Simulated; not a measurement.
6 guesses for LaNb₄O and where they end

Computed with an electronic-structure code, DFT PBE, scalar-relativistic, plane waves, PAW. Settings: cutoff 420 eV, Γ-centred meshes spaced at most about 0.3 Å⁻¹, and about 0.25 Å⁻¹ or finer for metals (2π included), Gaussian smearing. No spin polarisation in the final relaxations.

Each guess was relaxed in cell and atoms at zero pressure, within the symmetry of its start. Temperature and zero-point effects are left out. Coordination counts La or Nb atoms around O (for each partner element, those within 1.25 times its shortest distance or 1.15 times the sum of covalent radii, where it is the nearest in units of that sum or under 1.3; the shortest distance is added where it is long for a bond).

```
guess     made from  start group  V start (Å³/atom)  end group  V end (Å³/atom)  coordination at the end  gap on mesh (eV)  E over the lowest end (meV/atom)
    1   random cell       P4/mmm               19.4     P4/mmm             21.8                      O 4                 0                                 0
    2  TmInCu4 type        F-43m               15.7      F-43m             20.8           O 4 from 3.4 Å                 0                               655
    3   CeNdC4 type       P4/mmm               14.7     P4/mmm             21.1                      O 2                 0                               146
    4   LiYGa4 type        P-6m2               17.7     P6/mmm             19.1                      O 2                 0                               410
    5    H4BrN type        P-43m               14.8          ?                ?                        ?                 ?                                 ?
    6   Na4SeS type       P4/mmm               19.1     P4/mmm             20.7                      O 8                 0                               116
```

Guess 5 as it starts:

```
CELL_PARAMETERS angstrom
4.45953 0.00000 0.00000
0.00000 4.45953 0.00000
0.00000 0.00000 4.45953
ATOMIC_POSITIONS crystal
La 0.50000 0.50000 0.50000
Nb 0.14800 0.14800 0.14800
Nb 0.14800 0.85200 0.85200
Nb 0.85200 0.85200 0.14800
Nb 0.85200 0.14800 0.85200
O 0.00000 0.00000 0.00000
```

Question: Predict the end of this guess and its energy over the lowest end.

Answer: It ends in space group P-43m (No. 215), with a = 5.098 Å, 22.1 Å³/atom and no gap; its coordination is O 4. It lies 0.83 eV/atom over the lowest end, above guess 2 and so the highest of the set. Counting La or Nb atoms around O, this end and the lowest (guess 1) both have O 4.

```
La Nb O
1.0
     5.09806    0.00000    0.00000
     0.00000    5.09806    0.00000
     0.00000    0.00000    5.09806
La Nb O
1 4 1
Direct
  0.50000 0.50000 0.50000
  0.21778 0.21778 0.21778
  0.21778 0.78222 0.78222
  0.78222 0.78222 0.21778
  0.78222 0.21778 0.78222
  0.00000 0.00000 0.00000
```

Formation energies are uncorrected and refer to the elements' standard structures at the same level (O₂ as a molecule).

Question: Is the lowest end bound against the elements?

Answer: No: its formation energy is +0.11 eV/atom. It can't be a ground state, since the elements alone are lower.

A magnetic state wasn't ruled out in cells without spin, among them P4/mmm at 21.8 Å³/atom, P4/mmm at 20.7 Å³/atom, P4/mmm at 21.1 Å³/atom, P6/mmm, F-43m and others. Cells relaxed within their symmetry can be saddle points. A lower structure may well exist outside this small set. Some types were kept out of the candidates beforehand, so the set may lack a known form.

Run times: 6 of the runs behind this (PBE cell relaxation; inputs of 6 atoms) needed 53 s to 2.1 min of wall time each (median 96 s), on one thread of Arm Neoverse V2. Launch command: `dft run input.yaml --threads 1 --pin off --max-ram 2560MiB --backend cpu --events-out ev --progress --plain --runs-dir out`. The hosts were shared with other jobs. The program was a development build.
